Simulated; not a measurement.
Level of theory: DFT PBE, scalar-relativistic, plane waves, PAW. Cutoff 420 eV, Γ-centred meshes of about 0.25 Å⁻¹ or finer for metals and 0.3 Å⁻¹ for insulators (2π included), Gaussian smearing. No spin polarisation.

All energies are static (0 K, no zero-point motion).

Two relaxed structures of SiSn5:

A.

Space group P6/mmm (No. 191). a = 5.499 Å, b = 5.499 Å, c = 6.053 Å, α = 90.00°, β = 90.00°, γ = 120.00°
```json
{"atom": "Si", "site": "1a", "symmetry": "6/mmm", "x": "0.0000", "y": "0.0000", "z": "0.0000"}
{"atom": "Sn", "site": "2c", "symmetry": "-6m2", "x": "0.3333", "y": "0.6667", "z": "0.0000"}
{"atom": "Sn", "site": "2d", "symmetry": "-6m2", "x": "0.3333", "y": "0.6667", "z": "0.5000"}
{"atom": "Sn", "site": "1b", "symmetry": "6/mmm", "x": "0.0000", "y": "0.0000", "z": "0.5000"}
```

B.

Space group R-3m:H (No. 166). a = 6.728 Å, b = 6.728 Å, c = 12.385 Å, α = 90.00°, β = 90.00°, γ = 120.00°
```csv
atom,site,symmetry,x,y,z
Si,3b,-3m,0.3333,0.6667,0.1667
Sn,9e,.2/m,0.1667,0.3333,0.3333
Sn,6c,3m,0.3333,0.6667,0.7912
```

Question: Which form is favoured at zero pressure, and by what margin per atom?

Answer: A is lower, by 87 meV/atom. A has space group P6/mmm (No. 191), 26.4 Å³/atom and no gap on its mesh; B has space group R-3m (No. 166), 27.0 Å³/atom and no gap. Counting Sn atoms around Si (those within 1.25 times the shortest such distance or 1.15 times the sum of covalent radii; the shortest distance is added where it is long for a bond), A has Si 8 from 3.0 Å and B has Si 6. Even the lower one lies +0.18 eV/atom against the reference forms of the elements (uncorrected), so neither is stable at this level. In A, Si is surrounded by 8 Sn at 3.03–3.18 Å; Sn on a site of symmetry -6m2 is surrounded by 5 Sn at 3.03–3.18 Å and 3 Si at 3.18 Å; around Sn on a second site of symmetry -6m2 lie 8 Sn at 3.03–3.18 Å; 1 more site not described. In B, Si has 6 Sn at 2.83 Å and 6 Sn at 3.92 Å; around Sn on a site of symmetry 2/m lie 2 Si at 2.83 Å, 6 Sn at 3.23–3.36 Å and 4 Sn at 3.70 Å; Sn on a site of symmetry 3m is surrounded by 4 Sn at 3.08–3.23 Å, 6 Sn at 3.70 Å, 3 Si at 3.92 Å and 3 Sn at 4.02 Å. Both come from trial cells of a structure search, whose lowest cell (P-3m1, 33.9 Å³/atom) lies 57 meV/atom below the lower of the two.

With atoms moved at random, A went lower on a coarse mesh, which no converged run confirmed. Other cells relaxed within their symmetry can be saddle points. Some structure types and database cells were kept out of the candidates from the start, so a known form may be missing.

Time and hardware: 3 of the runs behind this (PBE cell relaxation; inputs of 6 to 12 atoms) took 12 s to 2.1 min of wall time each, on one thread of AMD EPYC 9R45 (Zen 5). Launch command: `dft run input.yaml --threads 1 --pin off --max-ram 2560MiB --backend cpu --events-out ev --progress --plain --runs-dir out`. The hosts were shared, and the program was a development build.
